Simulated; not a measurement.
All numbers below come from DFT PBE, scalar-relativistic, plane waves, PAW. All cells share a 420 eV cutoff and Γ-centred k meshes spaced at most about 0.3 Å⁻¹ (about 0.25 or finer for metals, 2π included). No spin polarisation in the final relaxations.

All energies are static (0 K, no zero-point motion). All come from trial cells, and lower structures may exist.

**Question.** These unrelaxed guesses for Sb2As2C are each relaxed within their symmetry. Order them by the energy at which they end, lowest first.
1.

```
Sb As C
1.0
    -3.04560    3.30384    3.54425
     3.04560   -3.30384    3.54425
     3.04560    3.30384   -3.54425
Sb As C
2 2 1
Cartesian
  0.0000 2.0961 3.5443
  3.0456 1.2077 0.0000
  0.0000 0.0000 6.1936
  0.0000 0.0000 0.8949
  0.0000 0.0000 3.5443
```

2.

```
Sb As C
1.0
     5.05568    0.00000    0.00000
    -2.52784    4.37834    0.00000
     0.00000    0.00000   12.72678
Sb As C
4 4 2
Direct
  0.33333 0.66667 0.59751
  0.66667 0.33333 0.09751
  0.66667 0.33333 0.40249
  0.33333 0.66667 0.90249
  0.00000 0.00000 0.87560
  0.00000 0.00000 0.37560
  0.00000 0.00000 0.12440
  0.00000 0.00000 0.62440
  0.00000 0.00000 0.25000
  0.00000 0.00000 0.75000
```

3.

```
Sb As C
1.0
    -1.72598    3.40389    4.50486
     1.72598   -3.40389    4.50486
     1.72598    3.40389   -4.50486
Sb As C
2 2 1
Direct
  0.21600 0.50000 0.71600
  0.78400 0.50000 0.28400
  0.30800 0.80800 0.50000
  0.69200 0.19200 0.50000
  0.00000 0.00000 0.00000
```

4.

```
Sb As C
1.0
     4.38332    0.00000    0.00000
    -2.19166    3.79606    0.00000
     0.00000    0.00000    7.55977
Sb As C
2 2 1
Direct
  0.66667 0.33333 0.37132
  0.33333 0.66667 0.62868
  0.66667 0.33333 0.72790
  0.33333 0.66667 0.27210
  0.00000 0.00000 0.00000
```

**Answer.** 2 (ends in P6_3/mmc, 0 meV/atom), 4 (ends in P-3m1, 118 meV/atom), 1 (ends in Immm, 138 meV/atom), 3 (ends in Immm, 212 meV/atom). Even the lowest end lies +0.71 eV/atom against the elements.

Weakly bound directions are ill-defined at this level, which has no dispersion term (P-3m1, Immm at 21.9 Å³/atom, Immm at 22.3 Å³/atom), and this can change margins and order among such cells. These runs have no spin–orbit coupling, which can matter for Sb. Cells relaxed within their symmetry can be saddle points. Some structure types and database cells were kept out of the candidates from the start, so a known form may be missing.

Run times: 4 of the runs behind this (PBE cell relaxation; inputs of 5 to 10 atoms) took 2.4 to 21 min of wall time each, on one thread of Intel Xeon at 2.7 GHz. Launch command: `dft run input.yaml --threads 1 --pin off --max-ram 2560MiB --backend cpu --events-out ev --progress --plain --runs-dir out`. The hosts were shared with other jobs. The program was a development build.
